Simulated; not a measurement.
Theory: DFT PBE, scalar-relativistic, plane waves, PAW, and for the lanthanide a 4f-in-core norm-conserving potential. Settings: cutoffs of 660 to 690 eV as the potentials ask, Γ-centred meshes spaced at most about 0.3 Å⁻¹, and about 0.25 Å⁻¹ or finer for metals (2π included), Gaussian smearing. No spin polarisation in the final relaxations.

Each of these unrelaxed guesses is relaxed in cell and atoms within its symmetry. A guess keeps its type if space group and coordination stay and the shape of the cell changes little (axis ratios within about 15 %, angles within 6°); the volume may change.

1. SmGaTe3

Space group Pm-3m (No. 221). a = 5.410 Å, b = 5.410 Å, c = 5.410 Å, α = 90.00°, β = 90.00°, γ = 90.00°
```tsv
atom	site	symmetry	x	y	z
Sm	1b	m-3m	0.5000	0.5000	0.5000
Ga	1a	m-3m	0.0000	0.0000	0.0000
Te	3c	4/mm.m	0.5000	0.5000	0.0000
```

2. PrAlF

Space group P6_3/mmc (No. 194). a = 3.923 Å, b = 3.923 Å, c = 8.644 Å, α = 90.00°, β = 90.00°, γ = 120.00°
| atom | site | symmetry | x | y | z |
| --- | --- | --- | --- | --- | --- |
| Pr | 2a | -3m. | 0.0000 | 0.0000 | 0.5000 |
| Al | 2d | -6m2 | 0.3333 | 0.6667 | 0.7500 |
| F | 2c | -6m2 | 0.6667 | 0.3333 | 0.7500 |

3. SmBiH3

Space group P-6m2 (No. 187). a = 4.605 Å, b = 4.605 Å, c = 5.457 Å, α = 90.00°, β = 90.00°, γ = 120.00°
```json
{"atom": "Sm", "site": "1f", "symmetry": "-6m2", "x": "0.6667", "y": "0.3333", "z": "0.5000"}
{"atom": "Bi", "site": "1a", "symmetry": "-6m2", "x": "0.0000", "y": "0.0000", "z": "0.0000"}
{"atom": "H", "site": "3j", "symmetry": "mm2", "x": "0.4886", "y": "0.5114", "z": "0.0000"}
```

Problem. Which keep their type?

Solution. Guesses 1 and 2 keep their type. Symmetry leaves only the cell edge free in guess 1, so these can't change.

```json
{"guess": "1", "kept": "yes", "start group": "Pm-3m", "end group": "Pm-3m", "V start (Å³/atom)": "31.7", "V end": "42.9", "b/a and c/a, end over start": "1.00, 1.00", "nearest neighbours start": "Ga 12, Sm 6, Te 2", "nearest neighbours end": "Ga 12, Sm 6, Te 2"}
{"guess": "2", "kept": "yes", "start group": "P6_3/mmc", "end group": "P6_3/mmc", "V start (Å³/atom)": "19.2", "V end": "21.6", "b/a and c/a, end over start": "1.00, 1.01", "nearest neighbours start": "Al 3, F 3, Pr 12", "nearest neighbours end": "Al 3, F 3, Pr 12"}
{"guess": "3", "kept": "no", "start group": "P-6m2", "end group": "P-6m2", "V start (Å³/atom)": "20.0", "V end": "17.2", "b/a and c/a, end over start": "1.00, 0.52", "nearest neighbours start": "Bi 6, H 6, Sm 6", "nearest neighbours end": "Bi 6, H 4, Sm 6"}
```

Neighbours count within 15 % of an atom's shortest distance; end groups are read at 0.02 Å (0.05 Å in metals).

Spin–orbit coupling, which can matter for Bi and Te, is left out. Ga stands nearly free of neighbours here, and without spin polarisation the energy of such atoms comes out too high. Cells relaxed within their symmetry can be saddle points.

The lanthanide is trivalent by construction, without f bands, f moments or other valences.

Run times: 3 of the runs behind this (PBE cell relaxation; inputs of 5 to 6 atoms) needed 3.1 to 6 min of wall time each, on one thread of various AMD EPYC and Intel Xeon processors. Launch command: `dft run input.yaml --threads 1 --pin off --max-ram 2560MiB --backend cpu --events-out ev --progress --plain --runs-dir out`. The hosts were shared with other jobs. The program was a development build.
